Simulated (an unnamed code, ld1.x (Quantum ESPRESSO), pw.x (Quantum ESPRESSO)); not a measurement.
**From atom to crystal: TM potential for V**

- Element: vanadium (V)
- Generator: ld1.x (Quantum ESPRESSO) 7.5
- Type: norm-conserving Troullier–Martins (Kleinman–Bylander form)
- Functional: PBEsol
- Relativity: scalar-relativistic
- Frozen core: [Ar]
- Valence charge: 5
- Reference configuration: 3d3 4s2 4p0
- Partial waves: 4p (bound, empty): rc 2.60 bohr; 3d (bound): rc 1.85 bohr; 4s (bound): rc 1.90 bohr
- Local potential: the s channel
- Core correction: Bessel-smoothed model core inside 1.05 bohr

Atomic tests: cutoffs needed: 70 Ry and 80 Ry (the cutoffs (Ry, on a coarse ladder) from which the occupation-weighted sum of valence levels, in a spherical-Bessel basis at the reference potential, stays within 10 and 1 mRy of its value at 400 Ry); ghost test: no extra level below or beside the all-electron valence levels (p, d, s, f tested) (spherical-Bessel basis up to 400 Ry, 20 bohr box); largest excitation error: -583 meV (all-electron minus pseudo) for 3d2 4s0 4p0, out of 7 test configurations.

Crystal test: fcc V in pw.x 7.5, no spin, 15³ k-points, Fermi–Dirac smearing 0.01 Ry, cutoffs 100/400 Ry. The reference is all-electron LAPW (unnamed code) with the same functional, mesh and smearing; V0 and B0 come from Birch–Murnaghan fits to the pressures at five volumes. Errors are pseudo minus all-electron; Δ is the rms difference of the E(V) curves that follow from these fits, minima aligned, over ±6 % about the mean V0. Mesh and smearing are coarse, so the numbers serve the comparison and aren't converged zero-temperature values; the lattice is a test structure that the element need not adopt.

```
V (Å³/atom)  P all-electron (GPa)  P pseudo (GPa)
     12.769                 10.32           23.33
     13.105                  4.72           16.58
     13.441                 -0.24           10.57
     13.777                 -4.64            5.25
     14.113                 -8.53            0.52
```

All-electron: a0 = 3.773 Å (V0 = 13.42 Å³/atom), B0 = 187.5 GPa.

Pseudopotential: mean pressure error (GPa): +10.92. The pressure does not cross zero within the volumes sampled, so no fit is given. This is a poor potential for the solid.

Q: At the middle volume, how do free energy and pressure move when the wave cutoff is lowered (ecutrho kept at four times it)?

A:

| cutoff (Ry) | shift of F (meV/atom) | shift of P (GPa) |
| --- | --- | --- |
| 45 | +2426.7 | -132.10 |
| 60 | +185.6 | -17.11 |
| 80 | +2.9 | -0.09 |

Input at the middle volume:

```
&control
  calculation='scf', prefix='x', pseudo_dir='./', outdir='./tmp', tstress=.true., disk_io='none'
/
&system
  ibrav=0, nat=1, ntyp=1, ecutwfc=100, ecutrho=400, nbnd=9,
  occupations='smearing', smearing='fd', degauss=0.01
/
&electrons
  conv_thr=1e-09, mixing_beta=0.4, electron_maxstep=70
/
ATOMIC_SPECIES
V 1.0 V.UPF
CELL_PARAMETERS angstrom
  0.00000000 1.88712439 1.88712439
  1.88712439 0.00000000 1.88712439
  1.88712439 1.88712439 0.00000000
ATOMIC_POSITIONS crystal
V 0.0000 0.0000 0.0000
K_POINTS automatic
15 15 15 0 0 0
```

```bash
pw.x < V.scf.in > V.scf.out
```

Lines of the output:

```
Message from routine setup:
     using ibrav=0 with symmetry is DISCOURAGED, use correct ibrav instead
     lattice parameter (alat)  =       5.0433  a.u.
     unit-cell volume          =      90.7044 (a.u.)^3
     number of electrons       =         5.00
     number of Kohn-Sham states=            9
     kinetic-energy cutoff     =     100.0000  Ry
     charge density cutoff     =     400.0000  Ry
     scf convergence threshold =      1.0E-09
     Exchange-correlation= PBESOL
     number of k points=   120  Fermi-Dirac smearing, width (Ry)=  0.0100
     iteration #  1     ecut=   100.00 Ry     beta= 0.40
     total energy              =     -29.71013237 Ry
     estimated scf accuracy    <       0.04032351 Ry
     iteration #  2     ecut=   100.00 Ry     beta= 0.40
     total energy              =     -29.71542513 Ry
     estimated scf accuracy    <       0.00171623 Ry
     iteration #  3     ecut=   100.00 Ry     beta= 0.40
     c_bands:  1 eigenvalues not converged
     c_bands:  1 eigenvalues not converged
     c_bands:  1 eigenvalues not converged
     c_bands:  1 eigenvalues not converged
     c_bands:  1 eigenvalues not converged
     c_bands:  1 eigenvalues not converged
     c_bands:  1 eigenvalues not converged
     c_bands:  1 eigenvalues not converged
     [... 2 repeated lines left out ...]
     total energy              =     -29.71667290 Ry
     estimated scf accuracy    <       0.00026810 Ry
     iteration #  4     ecut=   100.00 Ry     beta= 0.40
     [... 3 repeated lines left out ...]
     total energy              =     -29.71679439 Ry
     estimated scf accuracy    <       0.00005173 Ry
     iteration #  5     ecut=   100.00 Ry     beta= 0.40
     [... 1 repeated lines left out ...]
     total energy              =     -29.71682402 Ry
     estimated scf accuracy    <       0.00000273 Ry
     iteration #  6     ecut=   100.00 Ry     beta= 0.40
     total energy              =     -29.71682924 Ry
     estimated scf accuracy    <       0.00000008 Ry
     iteration #  7     ecut=   100.00 Ry     beta= 0.40
     total energy              =     -29.71682957 Ry
     estimated scf accuracy    <       0.00000001 Ry
     iteration #  8     ecut=   100.00 Ry     beta= 0.40
     total energy              =     -29.71682957 Ry
     estimated scf accuracy    <          2.1E-09 Ry
     iteration #  9     ecut=   100.00 Ry     beta= 0.40
     total energy              =     -29.71682957 Ry
     estimated scf accuracy    <          1.4E-09 Ry
     iteration # 10     ecut=   100.00 Ry     beta= 0.40
     the Fermi energy is    11.1805 ev
!    total energy              =     -29.71682957 Ry
     estimated scf accuracy    <          5.3E-11 Ry
     smearing contrib. (-TS)   =      -0.00767975 Ry
     The total energy is F=E-TS. E is the sum of the following terms:
     one-electron contribution =       8.40983318 Ry
     hartree contribution      =       0.77226674 Ry
     xc contribution           =     -22.82047205 Ry
     ewald contribution        =     -16.07077770 Ry
     convergence has been achieved in  10 iterations
          total   stress  (Ry/bohr**3)                   (kbar)     P=      105.70
     Message from routine punch:
     Nothing written, as per user request (disk_io='none')
```

The run at the middle volume (120 k-points, 10 iterations) took about 39 s on one core of a shared host (Neoverse-V1, 32 threads, 247 GiB, load 12).
